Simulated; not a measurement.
Theory: DFT PBE, scalar-relativistic, plane waves, PAW. Cutoff 420 eV, Γ-centred meshes of about 0.25 Å⁻¹ or finer for metals and 0.3 Å⁻¹ for insulators (2π included), Gaussian smearing. No spin polarisation.

Temperature and zero-point effects are left out.

Two relaxed structures of LuH₃:

1.

```
CELL_PARAMETERS angstrom
4.00879 0.00000 0.00000
0.00000 4.00879 0.00000
0.00000 0.00000 4.00879
ATOMIC_POSITIONS crystal
Lu 0.50000 0.50000 0.50000
Lu 0.00000 0.00000 0.00000
H 0.00000 0.50000 0.75000
H 0.00000 0.50000 0.25000
H 0.25000 0.00000 0.50000
H 0.75000 0.00000 0.50000
H 0.50000 0.25000 0.00000
H 0.50000 0.75000 0.00000
```

2.

```
CELL_PARAMETERS angstrom
3.54681 0.00000 0.00000
-1.77340 3.07163 0.00000
0.00000 0.00000 6.38504
ATOMIC_POSITIONS crystal
Lu 0.33333 0.66667 0.25000
Lu 0.66667 0.33333 0.75000
H 0.00000 0.00000 0.25000
H 0.33333 0.66667 0.59234
H 0.33333 0.66667 0.90766
H 0.00000 0.00000 0.75000
H 0.66667 0.33333 0.40766
H 0.66667 0.33333 0.09234
```

Problem. Which would you expect to be lower, and how large is the difference?

Solution. Cell 2 is lower, by 64 meV/atom. Cell 1 has the A15 type, space group Pm-3n (No. 223), 8.1 Å³/atom and a gap of 0.47 eV on its mesh; cell 2 has the anti-Na3As type, space group P6_3/mmc (No. 194), 8.7 Å³/atom and no gap. Counting H atoms around Lu (those within 1.25 times the shortest such distance or 1.15 times the sum of covalent radii, 1.27 where that leaves under three), cell 1 has Lu 12 and cell 2 has Lu 11. The lower one is the more open, so pressure narrows the difference. Both come from trial cells of a structure search.

Kohn–Sham gaps at this level usually fall short of measured ones. With hydrogen, zero-point motion can shift such differences by 10 meV/atom or more. With atoms moved at random, cell 1 and cell 2 came back.

Wall times, where recorded: PBE cell relaxation (2 runs, 8 atoms), 21 to 28 s each on one thread; PBE phonon run, 1.8 min on 3 threads. They ran on AMD EPYC 9R45 (Zen 5). Launch command of the longest: `dft run input.yaml --threads 3 --pin off --max-ram 7680MiB --backend cpu --events-out ev --progress --plain --runs-dir out`. This isn't a like-for-like benchmark. The hosts were shared, so the times are rough. The program was a development build.
